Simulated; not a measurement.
# WSTe: the band gap up the ladder of functionals

An exercise on one series of results from a longer session: the logs are not shown, and one member is left open.

Program: an electronic-structure code. PAW datasets, plane waves. Simulation only: spin-unpolarised, and no claim that this is the phase found in nature.

1 further run of the same task is left out (for a known fault of the program).

**Starting point**

The cell was relaxed beforehand with r2SCAN.

The sheet's in-plane cell has a = 3.345 Å, b = 3.345 Å (γ = 120.0°), and its outermost atoms lie 3.41 Å apart along the normal. W has 3 S at 2.41 Å and 3 Te at 2.76 Å; S has 3 W at 2.41 Å; Te has 3 W at 2.76 Å.

Structure file:

```
W S Te
1.0
     3.34483    0.00000    0.00000
    -1.67242    2.89671    0.00000
     0.00000    0.00000   30.74786
W S Te
1 1 1
Cartesian
  0.0000 0.0000 9.1774
  0.0000 1.9311 10.6177
  1.6724 0.9656 7.2049
```
The sheet repeats along a and b alone.

Set-up of the first run:

Input file input.yaml:

```yaml
crystal:
  lattice:
    - [3.3448306309, 0.0, 0.0]
    - [-1.6724153155, 2.8967082977, 0.0]
    - [0.0, 0.0, 30.747860104]
  atoms:
    - { symbol: W, position: [0.0, 0.0, 0.2984740214] }
    - { symbol: S, position: [0.3333333333, 0.6666666667, 0.3453154305] }
    - { symbol: Te, position: [0.6666666667, 0.3333333333, 0.2343204364] }
  periodic: [true, true, false]
kpoints:
  mp_grid: { grid: [12, 12, 1] }
  band_path:
    path:
      - [0, 0, 0]
      - [0.5, 0, 0]
      - [0.333333333333, 0.333333333333, 0]
      - [0, 0, 0]
    npoints: 10
hamiltonian:
  xc: pbe
scf:
  occupations: { method: fermi_dirac, width: 0.02 }
  n_extra_bands: 4
output:
  forces: true
  stress: true
  eigenvalues: true
```

Steps of the session up to this table: Band structure with PBE; Single point with r2SCAN; Single point with HSE06; Single point with PBE+SOC; Single point with PBE0; LDA at the same geometry; Single point with HSE06+SOC; r2SCAN0.

One table of the session follows, with a row left open; its other results are not shown here.

| level | gap (eV) |
| --- | --- |
| PBE | 0.19 |
| r2SCAN | 0.18 |
| HSE06 | ? |
| PBE+SOC | 0.14 |
| PBE0 | 0.50 |
| LDA | 0.18 |
| HSE06+SOC | 0.16 |
| r2SCAN0 | 0.50 |

**Question.** Estimate the row for HSE06.

The run gave: gap (eV): 0.21. In the column «gap (eV)» it lies between PBE (0.19) and PBE0 (0.50).

Meshes: PBE 12×12×1, r2SCAN 12×12×1, HSE06 6×6×1, PBE+SOC 12×12×1, PBE0 6×6×1, LDA 12×12×1, HSE06+SOC 6×6×1, r2SCAN0 6×6×1

PBE+SOC gives the least gap, 0.14 eV, and r2SCAN0 the largest, 0.50 eV. Against HSE06, PBE is short by 0.02 eV, at 87 % of it, and r2SCAN 85 %. PBE0 lies 0.28 eV above HSE06, which differs from it by screening the long-range exchange.

Limits of these values: Warnings in the runs' records: stress exchange threshold loose, stress scf threshold loose.
